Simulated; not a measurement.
The calculation used DFT PBE, scalar-relativistic, plane waves, PAW. All cells share a 420 eV cutoff and Γ-centred k meshes spaced about 0.3 Å⁻¹ or finer (0.25 for metals, 2π included). No spin polarisation.

Temperature and zero-point effects are left out.

Two relaxed structures of HfMg2O4:

A.

```yaml
crystal:
  lattice:
    - [5.20124, 0.00000, 0.00000]
    - [0.00000, 10.03125, 0.00000]
    - [0.00000, 0.00000, 3.12356]
  atoms:
    - { symbol: Mg, position: [0.01416, 0.28810, 0.50000] }
    - { symbol: Mg, position: [0.98584, 0.71190, 0.50000] }
    - { symbol: Mg, position: [0.48584, 0.78810, 0.50000] }
    - { symbol: Mg, position: [0.51416, 0.21190, 0.50000] }
    - { symbol: Hf, position: [0.50000, 0.50000, 0.00000] }
    - { symbol: Hf, position: [0.00000, 0.00000, 0.00000] }
    - { symbol: O, position: [0.73056, 0.67304, 0.00000] }
    - { symbol: O, position: [0.26944, 0.32696, 0.00000] }
    - { symbol: O, position: [0.29431, 0.58942, 0.50000] }
    - { symbol: O, position: [0.70569, 0.41058, 0.50000] }
    - { symbol: O, position: [0.23056, 0.82696, 0.00000] }
    - { symbol: O, position: [0.76944, 0.17304, 0.00000] }
    - { symbol: O, position: [0.79431, 0.91058, 0.50000] }
    - { symbol: O, position: [0.20569, 0.08942, 0.50000] }
```

B.

```yaml
crystal:
  lattice:
    - [1.48208, -4.96295, 0.00000]
    - [1.48208, 4.96295, 0.00000]
    - [0.00000, 0.00000, 9.91625]
  atoms:
    - { symbol: Mg, position: [0.87391, 0.12609, 0.93504] }
    - { symbol: Mg, position: [0.87391, 0.12609, 0.56496] }
    - { symbol: Mg, position: [0.12609, 0.87391, 0.43504] }
    - { symbol: Mg, position: [0.12609, 0.87391, 0.06496] }
    - { symbol: Hf, position: [0.38063, 0.61937, 0.25000] }
    - { symbol: Hf, position: [0.61937, 0.38063, 0.75000] }
    - { symbol: O, position: [0.97135, 0.02865, 0.75000] }
    - { symbol: O, position: [0.22000, 0.78000, 0.87759] }
    - { symbol: O, position: [0.22000, 0.78000, 0.62241] }
    - { symbol: O, position: [0.02865, 0.97135, 0.25000] }
    - { symbol: O, position: [0.78000, 0.22000, 0.37759] }
    - { symbol: O, position: [0.78000, 0.22000, 0.12241] }
    - { symbol: O, position: [0.50000, 0.50000, 0.00000] }
    - { symbol: O, position: [0.50000, 0.50000, 0.50000] }
```

Question: Which would you expect to be lower, and how large is the difference?

Answer: A is lower, by 7 meV/atom. A has space group Pbam (No. 55), 11.6 Å³/atom and a gap of 4.20 eV on its mesh; B has space group Cmcm (No. 63), 10.4 Å³/atom and a gap of 2.68 eV. Counting O atoms around Hf and Mg (those within 1.25 times the shortest such distance or 1.15 times the sum of covalent radii; a plus sign parts nearer from farther groups), A has Hf 6, Mg 6 and B has Hf 6+2, Mg 6. The lower one is the more open, so pressure narrows the difference. In A, Mg is surrounded by 3 O at 2.02–2.09 Å, 3 O at 2.23–2.32 Å, 2 Mg at 2.71 Å, 2 Mg at 3.12 Å and 2 Hf at 3.29 Å; around Hf lie 6 O at 2.09–2.11 Å, 2 Hf at 3.12 Å and 4 Mg at 3.29 Å; O on its first site is surrounded by 2 Mg at 2.09 Å, 1 Hf at 2.11 Å and 2 Mg at 2.32 Å; 1 more site not described. In B, Mg has 4 O at 2.04–2.08 Å, 2 O at 2.20 Å, 3 Mg at 2.82–2.96 Å, 1 Hf at 3.12 Å, 2 Mg at 3.15 Å and 4 Hf at 3.39–3.46 Å; around Hf lie 6 O at 2.09–2.19 Å, 2 O at 2.75 Å, 2 Hf at 2.96 Å, 2 Mg at 3.12 Å and 8 Mg at 3.39–3.46 Å; O on a site of symmetry m2m has 2 Mg at 2.07 Å and 2 Hf at 2.09 Å; 2 more sites not described. Both come from trial cells of a structure search, whose lowest cell (Imma, 12.0 Å³/atom) lies 37 meV/atom below the lower of the two.

These runs have no spin–orbit coupling, which can matter for Hf. Kohn–Sham gaps at this level usually fall short of measured ones. With atoms moved at random, A came back. B had no clear such test and can be a saddle point. Some types were kept out of the candidates beforehand, so the set may lack a known form.

Timing: 3 of the runs behind this (PBE cell relaxation; inputs of 14 atoms) took 4.1 to 8.3 min of wall time each, on one thread of Intel Xeon at 2.7 GHz. Launch command: `dft run input.yaml --threads 1 --pin off --max-ram 2560MiB --backend cpu --events-out ev --progress --plain --runs-dir out`. The hosts were shared, so the times are rough. The program was a development build.
